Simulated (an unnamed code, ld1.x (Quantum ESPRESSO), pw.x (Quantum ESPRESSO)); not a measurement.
# What a changed setting does to a pw.x run (bcc O)

Potential: PAW, ld1.x (Quantum ESPRESSO) 7.5, PBEsol; core [He], reference 2s2 2p4; waves: 2s (bound): rcut 0.65, rcutus 0.70 bohr; 2s channel at -0.65 Ry: rcut 0.65, rcutus 0.70 bohr; 2p (bound): rcut 1.15, rcutus 1.45 bohr; 2p channel at 3.65 Ry: rcut 1.15, rcutus 1.45 bohr; 3d channel at 0.5 Ry: rc 1.55 bohr; local part: the d channel; core correction: a·sin(br)/r model core inside 0.70 bohr; augmentation: BESSEL, radius 0.70 bohr.

The reference run (k-mesh 18³, cutoffs 110/880 Ry, Fermi–Dirac 0.01 Ry, mixing_beta 0.4, conv_thr 1e-9, no spin) gives 0.99 GPa at 7.265 Å³/atom, where all-electron LAPW gives 1.73 GPa. This run, with its own iteration cap, changes electron_maxstep to 4, a wrong or extreme entry chosen on purpose.

```
&control
  calculation='scf', prefix='x', pseudo_dir='./', outdir='./tmp', tstress=.true., disk_io='none'
/
&system
  ibrav=0, nat=1, ntyp=1, ecutwfc=110, ecutrho=880, nbnd=10,
  occupations='smearing', smearing='fd', degauss=0.01
/
&electrons
  conv_thr=1e-09, mixing_beta=0.4, electron_maxstep=4
/
ATOMIC_SPECIES
O 1.0 O.UPF
CELL_PARAMETERS angstrom
  -1.22009002 1.22009002 1.22009002
  1.22009002 -1.22009002 1.22009002
  1.22009002 1.22009002 -1.22009002
ATOMIC_POSITIONS crystal
O 0.0000 0.0000 0.0000
K_POINTS automatic
18 18 18 0 0 0
```

```bash
pw.x < O.scf.in > O.scf.out
```

**Question.** How does the run end?

**Answer.** It does not reach self-consistency within its iteration cap.

```
Message from routine setup:
     using ibrav=0 with symmetry is DISCOURAGED, use correct ibrav instead
     lattice parameter (alat)  =       3.9935  a.u.
     unit-cell volume          =      49.0266 (a.u.)^3
     number of electrons       =         6.00
     number of Kohn-Sham states=           10
     kinetic-energy cutoff     =     110.0000  Ry
     charge density cutoff     =     880.0000  Ry
     scf convergence threshold =      1.0E-09
     Exchange-correlation= SLA  PW   PSX  PSC
     number of k points=   195  Fermi-Dirac smearing, width (Ry)=  0.0100
     iteration #  1     ecut=   110.00 Ry     beta= 0.40
     total energy              =     -40.84637977 Ry
     estimated scf accuracy    <       0.00018351 Ry
     iteration #  2     ecut=   110.00 Ry     beta= 0.40
     total energy              =     -40.84648620 Ry
     estimated scf accuracy    <       0.00005682 Ry
     iteration #  3     ecut=   110.00 Ry     beta= 0.40
     total energy              =     -40.84650779 Ry
     estimated scf accuracy    <       0.00000582 Ry
     iteration #  4     ecut=   110.00 Ry     beta= 0.40
     total energy              =     -40.84650907 Ry
     estimated scf accuracy    <       0.00000027 Ry
     convergence NOT achieved after   4 iterations: stopping
     Message from routine punch:
     Nothing written, as per user request (disk_io='none')
```

The run took about 17 s on one core of a shared host (Neoverse-V2, 96 threads, 742 GiB, load 70).
